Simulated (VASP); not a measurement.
# ZnO: optical spectrum of independent particles, by functional

ZnO, P6_3mc (no. 186), 4 atoms in the cell.

| Functional | ε at zero frequency, electronic | Refractive index at 633 nm | Refractive index at 1064 nm | Direct gap on the mesh (eV) |
|---|---|---|---|---|
| HSE06 | 3.43 | 1.96 | 1.88 | 2.50 |
| DDH | 2.92 | 1.75 | 1.72 | 3.49 |
| r2SCAN0 | 2.88 | 1.73 | 1.71 | 3.51 |

Limits: The 6×6×4 mesh is coarse for a spectrum: peaks stand apart that a denser mesh merges, and ε at zero frequency comes out too high; the pull between electron and hole is left out; ε and the spectrum are means over the tensor's diagonal, which can differ by direction here.

## Input of the first row

INCAR.step1:
```
SYSTEM = ZnO
  EDIFF = 1E-5
  ENCUT = 460
  ISMEAR = 0
  KPAR = 4
  LASPH = .True.
  LCHARG = .False.
  LWAVE = .True.
  NBANDS = 42
  PREC = Accurate
  SIGMA = 0.02
```

INCAR.step2, as INCAR.step1 but for:
```
- EDIFF = 1E-5
+ ALGO = Normal
+ CSHIFT = 0.1
+ EDIFF = 1E-7
+ GGA = PE
+ HFSCREEN = 0.2
+ ISTART = 1
+ LHFCALC = .True.
+ LOPTICS = .True.
+ NEDOS = 2000
+ PRECFOCK = Fast
```

KPOINTS:
```
k-points
0
Gamma
  6 6 4
```

POSCAR:
```
ZnO
1.0
    3.2493080000      0.0000000000      0.0000000000
   -1.6246540000      2.8139832727      0.0000000000
    0.0000000000      0.0000000000      5.2057090000
Zn O
2 2
Direct
    0.6666666667      0.3333333333      0.0000000000
    0.3333333333      0.6666666667      0.5000000000
    0.3333333333      0.6666666667      0.8790100000
    0.6666666667      0.3333333333      0.3790100000
```

Commands (each step's output is kept before the next begins):
```
cat potpaw_PBE.64/Zn/POTCAR potpaw_PBE.64/O/POTCAR > POTCAR
cp INCAR.step1 INCAR
mpirun -np 4 vasp_std > vasp.out
cp INCAR.step2 INCAR
mpirun -np 4 vasp_std > vasp.out
```

Changes of the last row against the first:
```
(step 2)
- GGA = PE
- HFSCREEN = 0.2
+ METAGGA = R2SCAN
+ AEXX = 0.25
+ LMIXTAU = True
```

VASP 6.6.1 took 1588 s on 4 cores (Intel Xeon 6975P-C (Granite Rapids)), a shared host.
